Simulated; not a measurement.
SiGe3O8 on the sites of tetragonal HfO2 (relaxed group Pmm2): a relaxation of cell and atoms (PBEsol). The starting cell comes from a relaxation with PBE.

```yaml
crystal:
  lattice:
    - [3.5829158684, 0.0, 0.0]
    - [0.0, 5.7334969519, 0.0]
    - [0.0, 0.0, 6.8520389968]
  atoms:
    - { symbol: Ge, position: [0.5, 0.2531553151, 0.5867200471] }
    - { symbol: Ge, position: [0.0, 0.0, -0.068765704] }
    - { symbol: O, position: [0.5, 0.0, 0.4360108157] }
    - { symbol: O, position: [0.0, 0.2709317447, 0.0552963437] }
    - { symbol: O, position: [0.0, 0.2654466285, 0.684753668] }
    - { symbol: O, position: [0.5, 0.0, 0.8240081918] }
    - { symbol: Ge, position: [0.5, 0.7468446849, 0.5867200471] }
    - { symbol: Si, position: [0.0, 0.5, -0.1011553243] }
    - { symbol: O, position: [0.5, 0.5, 0.4297056974] }
    - { symbol: O, position: [0.0, 0.7290682553, 0.0552963437] }
    - { symbol: O, position: [0.0, 0.7345533715, 0.684753668] }
    - { symbol: O, position: [0.5, 0.5, 0.8266562059] }
kpoints:
  mp_grid: { grid: [6, 4, 4] }
hamiltonian:
  xc: pbesol
scf:
  occupations: { method: fermi_dirac, width: 0.02 }
relax:
  f_tol: 0.005
  cell: {}
```

Of the 23 recorded frames of the trajectory, 13 are shown, each with positions in Å and forces in eV/Å. Some frames, the last among them, repeat a geometry solved again on a basis re-selected at its cell; pressure is positive in compression.

Step 1: energy 0.0 meV/atom from step 1, largest force component 0.353 eV/Å, pressure -4.99 GPa
```xyz
12
Lattice="3.5829 0.0000 0.0000 0.0000 5.7335 0.0000 0.0000 0.0000 6.8520" Properties=species:S:1:pos:R:3:forces:R:3 pbc="T T T"
Ge    1.7915    1.4515    4.0202    0.0000    0.0093    0.0717
Ge    0.0000    0.0000   -0.4712    0.0000    0.0000   -0.1057
O     1.7915    0.0000    2.9876    0.0000    0.0000    0.3468
O     0.0000    1.5534    0.3789    0.0000   -0.1150   -0.2711
O     0.0000    1.5219    4.6920    0.0000    0.0053    0.0477
O     1.7915    0.0000    5.6461    0.0000    0.0000   -0.0581
Ge    1.7915    4.2820    4.0202    0.0000   -0.0093    0.0717
Si    0.0000    2.8667   -0.6931    0.0000    0.0000   -0.1034
O     1.7915    2.8667    2.9444    0.0000    0.0000    0.3534
O     0.0000    4.1801    0.3789    0.0000    0.1150   -0.2711
O     0.0000    4.2116    4.6920    0.0000   -0.0053    0.0477
O     1.7915    2.8667    5.6643    0.0000    0.0000   -0.1298
```

Step 2: energy -5.9 meV/atom from step 1, largest force component 0.217 eV/Å, pressure -2.16 GPa
```xyz
12
Lattice="3.5647 0.0000 0.0000 0.0000 5.6950 0.0000 0.0000 0.0000 6.7389" Properties=species:S:1:pos:R:3:forces:R:3 pbc="T T T"
Ge    1.7824    1.4410    3.9418    0.0000    0.0005    0.0019
Ge    0.0000    0.0000   -0.4524    0.0000    0.0000   -0.0405
O     1.7824    0.0000    2.9080    0.0000    0.0000    0.1858
O     0.0000    1.5404    0.4034    0.0000   -0.0311   -0.1756
O     0.0000    1.5082    4.6102    0.0000    0.0147    0.0434
O     1.7824    0.0000    5.5556    0.0000    0.0000   -0.0363
Ge    1.7824    4.2540    3.9418    0.0000   -0.0005    0.0019
Si    0.0000    2.8475   -0.6685    0.0000    0.0000   -0.0209
O     1.7824    2.8475    2.8667    0.0000    0.0000    0.2167
O     0.0000    4.1545    0.4034    0.0000    0.0311   -0.1756
O     0.0000    4.1868    4.6102    0.0000   -0.0147    0.0434
O     1.7824    2.8475    5.5745    0.0000    0.0000   -0.0444
```

Step 3: energy -8.2 meV/atom from step 1, largest force component 0.040 eV/Å, pressure +0.21 GPa
```xyz
12
Lattice="3.5528 0.0000 0.0000 0.0000 5.6796 0.0000 0.0000 0.0000 6.6269" Properties=species:S:1:pos:R:3:forces:R:3 pbc="T T T"
Ge    1.7764    1.4362    3.8667    0.0000    0.0054   -0.0311
Ge    0.0000    0.0000   -0.4367    0.0000    0.0000    0.0395
O     1.7764    0.0000    2.8369    0.0000    0.0000   -0.0135
O     0.0000    1.5344    0.4189    0.0000   -0.0005   -0.0160
O     0.0000    1.5025    4.5305    0.0000    0.0119   -0.0059
O     1.7764    0.0000    5.4644    0.0000    0.0000    0.0114
Ge    1.7764    4.2434    3.8667    0.0000   -0.0054   -0.0311
Si    0.0000    2.8398   -0.6472    0.0000    0.0000    0.0301
O     1.7764    2.8398    2.7992    0.0000    0.0000    0.0061
O     0.0000    4.1452    0.4189    0.0000    0.0005   -0.0160
O     0.0000    4.1771    4.5305    0.0000   -0.0119   -0.0059
O     1.7764    2.8398    5.4858    0.0000    0.0000    0.0323
```

Step 4: energy -8.2 meV/atom from step 1, largest force component 0.008 eV/Å, pressure +0.05 GPa
```xyz
12
Lattice="3.5556 0.0000 0.0000 0.0000 5.6790 0.0000 0.0000 0.0000 6.6229" Properties=species:S:1:pos:R:3:forces:R:3 pbc="T T T"
Ge    1.7778    1.4362    3.8628    0.0000   -0.0025    0.0038
Ge    0.0000    0.0000   -0.4347    0.0000    0.0000    0.0074
O     1.7778    0.0000    2.8328    0.0000    0.0000   -0.0033
O     0.0000    1.5343    0.4202    0.0000    0.0017   -0.0075
O     0.0000    1.5031    4.5266    0.0000    0.0034    0.0009
O     1.7778    0.0000    5.4626    0.0000    0.0000   -0.0060
Ge    1.7778    4.2428    3.8628    0.0000    0.0025    0.0038
Si    0.0000    2.8395   -0.6457    0.0000    0.0000   -0.0004
O     1.7778    2.8395    2.7956    0.0000    0.0000    0.0002
O     0.0000    4.1448    0.4202    0.0000   -0.0017   -0.0075
O     0.0000    4.1759    4.5266    0.0000   -0.0034    0.0009
O     1.7778    2.8395    5.4846    0.0000    0.0000    0.0078
```

Problem. How does the relaxation go on, and where does it end?

Solution. The middle of the trajectory is left out here.
Step 5: energy -8.3 meV/atom from step 1, largest force component 0.013 eV/Å, pressure +0.01 GPa
```xyz
12
Lattice="3.5567 0.0000 0.0000 0.0000 5.6793 0.0000 0.0000 0.0000 6.6072" Properties=species:S:1:pos:R:3:forces:R:3 pbc="T T T"
Ge    1.7784    1.4362    3.8518    0.0000    0.0008   -0.0119
Ge    0.0000    0.0000   -0.4309    0.0000    0.0000    0.0120
O     1.7784    0.0000    2.8210    0.0000    0.0000    0.0064
O     0.0000    1.5346    0.4238    0.0000   -0.0036   -0.0125
O     0.0000    1.5032    4.5148    0.0000    0.0053    0.0066
O     1.7784    0.0000    5.4506    0.0000    0.0000   -0.0044
Ge    1.7784    4.2431    3.8518    0.0000   -0.0008   -0.0119
Si    0.0000    2.8397   -0.6425    0.0000    0.0000    0.0069
O     1.7784    2.8397    2.7842    0.0000    0.0000    0.0131
O     0.0000    4.1447    0.4238    0.0000    0.0036   -0.0125
O     0.0000    4.1761    4.5148    0.0000   -0.0053    0.0066
O     1.7784    2.8397    5.4730    0.0000    0.0000    0.0014
```

Step 6: energy -8.3 meV/atom from step 1, largest force component 0.002 eV/Å, pressure -0.01 GPa
```xyz
12
Lattice="3.5580 0.0000 0.0000 0.0000 5.6800 0.0000 0.0000 0.0000 6.5991" Properties=species:S:1:pos:R:3:forces:R:3 pbc="T T T"
Ge    1.7790    1.4364    3.8461    0.0000   -0.0013   -0.0014
Ge    0.0000    0.0000   -0.4291    0.0000    0.0000    0.0017
O     1.7790    0.0000    2.8155    0.0000    0.0000    0.0024
O     0.0000    1.5347    0.4249    0.0000   -0.0021   -0.0018
O     0.0000    1.5037    4.5088    0.0000    0.0016    0.0025
O     1.7790    0.0000    5.4441    0.0000    0.0000   -0.0020
Ge    1.7790    4.2436    3.8461    0.0000    0.0013   -0.0014
Si    0.0000    2.8400   -0.6409    0.0000    0.0000   -0.0016
O     1.7790    2.8400    2.7791    0.0000    0.0000    0.0021
O     0.0000    4.1453    0.4249    0.0000    0.0021   -0.0018
O     0.0000    4.1763    4.5088    0.0000   -0.0016    0.0025
O     1.7790    2.8400    5.4671    0.0000    0.0000   -0.0011
```

Step 17: energy -7.7 meV/atom from step 1, largest force component 0.013 eV/Å, pressure +0.01 GPa
```xyz
12
Lattice="3.5564 0.0000 0.0000 0.0000 5.6854 0.0000 0.0000 0.0000 6.3349" Properties=species:S:1:pos:R:3:forces:R:3 pbc="T T T"
Ge    1.7782    1.4375    3.6490    0.0000    0.0116   -0.0029
Ge    0.0000    0.0000   -0.3594    0.0000    0.0000   -0.0086
O     1.7782    0.0000    2.6185    0.0000    0.0000   -0.0040
O     0.0000    1.5371    0.4875    0.0000    0.0009   -0.0008
O     0.0000    1.5058    4.3111    0.0000   -0.0017   -0.0028
O     1.7782    0.0000    5.2440    0.0000    0.0000    0.0044
Ge    1.7782    4.2478    3.6490    0.0000   -0.0116   -0.0029
Si    0.0000    2.8427   -0.5791    0.0000    0.0000    0.0133
O     1.7782    2.8427    2.5867    0.0000    0.0000    0.0057
O     0.0000    4.1482    0.4875    0.0000   -0.0009   -0.0008
O     0.0000    4.1796    4.3111    0.0000    0.0017   -0.0028
O     1.7782    2.8427    5.2688    0.0000    0.0000    0.0022
```

Step 18: energy -7.7 meV/atom from step 1, largest force component 0.015 eV/Å, pressure +0.05 GPa
```xyz
12
Lattice="3.5569 0.0000 0.0000 0.0000 5.6840 0.0000 0.0000 0.0000 6.3372" Properties=species:S:1:pos:R:3:forces:R:3 pbc="T T T"
Ge    1.7784    1.4375    3.6510    0.0000   -0.0035   -0.0054
Ge    0.0000    0.0000   -0.3615    0.0000    0.0000   -0.0152
O     1.7784    0.0000    2.6203    0.0000    0.0000   -0.0037
O     0.0000    1.5362    0.4870    0.0000    0.0029    0.0069
O     0.0000    1.5047    4.3127    0.0000    0.0037    0.0036
O     1.7784    0.0000    5.2455    0.0000    0.0000    0.0098
Ge    1.7784    4.2465    3.6510    0.0000    0.0035   -0.0054
Si    0.0000    2.8420   -0.5779    0.0000    0.0000   -0.0153
O     1.7784    2.8420    2.5881    0.0000    0.0000    0.0046
O     0.0000    4.1478    0.4870    0.0000   -0.0029    0.0069
O     0.0000    4.1793    4.3127    0.0000   -0.0037    0.0036
O     1.7784    2.8420    5.2702    0.0000    0.0000    0.0096
```

Step 19: energy -7.6 meV/atom from step 1, largest force component 0.003 eV/Å, pressure -0.02 GPa
```xyz
12
Lattice="3.5557 0.0000 0.0000 0.0000 5.6855 0.0000 0.0000 0.0000 6.3479" Properties=species:S:1:pos:R:3:forces:R:3 pbc="T T T"
Ge    1.7779    1.4378    3.6582    0.0000   -0.0009   -0.0028
Ge    0.0000    0.0000   -0.3636    0.0000    0.0000   -0.0013
O     1.7779    0.0000    2.6277    0.0000    0.0000    0.0032
O     0.0000    1.5367    0.4848    0.0000   -0.0007   -0.0006
O     0.0000    1.5054    4.3206    0.0000    0.0001    0.0004
O     1.7779    0.0000    5.2541    0.0000    0.0000    0.0003
Ge    1.7779    4.2477    3.6582    0.0000    0.0009   -0.0028
Si    0.0000    2.8427   -0.5805    0.0000    0.0000   -0.0003
O     1.7779    2.8427    2.5958    0.0000    0.0000    0.0024
O     0.0000    4.1488    0.4848    0.0000    0.0007   -0.0006
O     0.0000    4.1800    4.3206    0.0000   -0.0001    0.0004
O     1.7779    2.8427    5.2790    0.0000    0.0000    0.0017
```

Step 20: energy -7.1 meV/atom from step 1, largest force component 0.003 eV/Å, pressure -0.05 GPa
```xyz
12
Lattice="3.5557 0.0000 0.0000 0.0000 5.6855 0.0000 0.0000 0.0000 6.3479" Properties=species:S:1:pos:R:3:forces:R:3 pbc="T T T"
Ge    1.7779    1.4378    3.6582    0.0000   -0.0009   -0.0029
Ge    0.0000    0.0000   -0.3636    0.0000    0.0000   -0.0013
O     1.7779    0.0000    2.6277    0.0000    0.0000    0.0027
O     0.0000    1.5367    0.4848    0.0000   -0.0004   -0.0005
O     0.0000    1.5054    4.3206    0.0000    0.0002    0.0005
O     1.7779    0.0000    5.2541    0.0000    0.0000    0.0007
Ge    1.7779    4.2477    3.6582    0.0000    0.0009   -0.0029
Si    0.0000    2.8427   -0.5805    0.0000    0.0000    0.0002
O     1.7779    2.8427    2.5958    0.0000    0.0000    0.0015
O     0.0000    4.1488    0.4848    0.0000    0.0004   -0.0005
O     0.0000    4.1800    4.3206    0.0000   -0.0002    0.0005
O     1.7779    2.8427    5.2790    0.0000    0.0000    0.0019
```

Step 21: energy -7.3 meV/atom from step 1, largest force component 0.008 eV/Å, pressure -0.02 GPa
```xyz
12
Lattice="3.5562 0.0000 0.0000 0.0000 5.6865 0.0000 0.0000 0.0000 6.3175" Properties=species:S:1:pos:R:3:forces:R:3 pbc="T T T"
Ge    1.7781    1.4381    3.6358    0.0000   -0.0023   -0.0032
Ge    0.0000    0.0000   -0.3553    0.0000    0.0000   -0.0084
O     1.7781    0.0000    2.6053    0.0000    0.0000    0.0028
O     0.0000    1.5373    0.4917    0.0000   -0.0005   -0.0015
O     0.0000    1.5057    4.2978    0.0000    0.0016    0.0018
O     1.7781    0.0000    5.2310    0.0000    0.0000    0.0042
Ge    1.7781    4.2484    3.6358    0.0000    0.0023   -0.0032
Si    0.0000    2.8432   -0.5739    0.0000    0.0000    0.0009
O     1.7781    2.8432    2.5739    0.0000    0.0000    0.0035
O     0.0000    4.1492    0.4917    0.0000    0.0005   -0.0015
O     0.0000    4.1807    4.2978    0.0000   -0.0016    0.0018
O     1.7781    2.8432    5.2559    0.0000    0.0000    0.0027
```

Step 22: energy -7.3 meV/atom from step 1, largest force component 0.003 eV/Å, pressure 0.00 GPa
```xyz
12
Lattice="3.5558 0.0000 0.0000 0.0000 5.6866 0.0000 0.0000 0.0000 6.3182" Properties=species:S:1:pos:R:3:forces:R:3 pbc="T T T"
Ge    1.7779    1.4380    3.6361    0.0000    0.0005   -0.0007
Ge    0.0000    0.0000   -0.3558    0.0000    0.0000   -0.0035
O     1.7779    0.0000    2.6058    0.0000    0.0000    0.0000
O     0.0000    1.5372    0.4915    0.0000   -0.0019    0.0009
O     0.0000    1.5058    4.2983    0.0000    0.0003   -0.0001
O     1.7779    0.0000    5.2316    0.0000    0.0000    0.0014
Ge    1.7779    4.2485    3.6361    0.0000   -0.0005   -0.0007
Si    0.0000    2.8433   -0.5737    0.0000    0.0000   -0.0012
O     1.7779    2.8433    2.5744    0.0000    0.0000    0.0015
O     0.0000    4.1494    0.4915    0.0000    0.0019    0.0009
O     0.0000    4.1808    4.2983    0.0000   -0.0003   -0.0001
O     1.7779    2.8433    5.2566    0.0000    0.0000    0.0018
```

Step 23: energy -7.1 meV/atom from step 1, largest force component 0.004 eV/Å, pressure -0.01 GPa
```xyz
12
Lattice="3.5558 0.0000 0.0000 0.0000 5.6866 0.0000 0.0000 0.0000 6.3182" Properties=species:S:1:pos:R:3:forces:R:3 pbc="T T T"
Ge    1.7779    1.4380    3.6361    0.0000    0.0005   -0.0008
Ge    0.0000    0.0000   -0.3558    0.0000    0.0000   -0.0036
O     1.7779    0.0000    2.6058    0.0000    0.0000   -0.0002
O     0.0000    1.5372    0.4915    0.0000   -0.0018    0.0010
O     0.0000    1.5058    4.2983    0.0000    0.0003   -0.0001
O     1.7779    0.0000    5.2316    0.0000    0.0000    0.0016
Ge    1.7779    4.2485    3.6361    0.0000   -0.0005   -0.0008
Si    0.0000    2.8433   -0.5737    0.0000    0.0000   -0.0009
O     1.7779    2.8433    2.5744    0.0000    0.0000    0.0010
O     0.0000    4.1494    0.4915    0.0000    0.0018    0.0010
O     0.0000    4.1808    4.2983    0.0000   -0.0003   -0.0001
O     1.7779    2.8433    5.2566    0.0000    0.0000    0.0019
```

The walk took 19 steps, besides SCFs solved again on a fresh basis, and changed the volume by -9.2 %. The last SCF, on a fresh basis, lies 7.1 meV an atom below the first. At the end: it is orthorhombic, Pmm2 (No. 25); a = 3.556 Å, b = 5.687 Å, c = 6.318 Å in the conventional setting, 10.65 Å³ an atom. Ge is surrounded by 6 O at 1.76–2.15 Å; Ge is surrounded by 6 O at 1.76–2.24 Å; O is surrounded by 2 Ge at 1.77 Å; O is surrounded by 1 Si at 1.69 Å and 1 Ge at 1.76 Å; O is surrounded by 3 Ge at 1.90–2.24 Å and 1 Si at 1.97 Å; O is surrounded by 4 Ge at 1.92–2.15 Å; Si is surrounded by 6 O at 1.69–1.97 Å; O is surrounded by 2 Ge at 1.76 Å (further sites aren't listed).

It took 3.5 min on 1 × NVIDIA H100 80GB HBM3 with 2 threads of AMD EPYC 7R13 Processor (Zen 3), on a shared host, load about 3.0 per core; peak host memory 1.3 GiB.

Computed, not measured; no magnetism was allowed, and whether the structure is a known phase isn't checked.
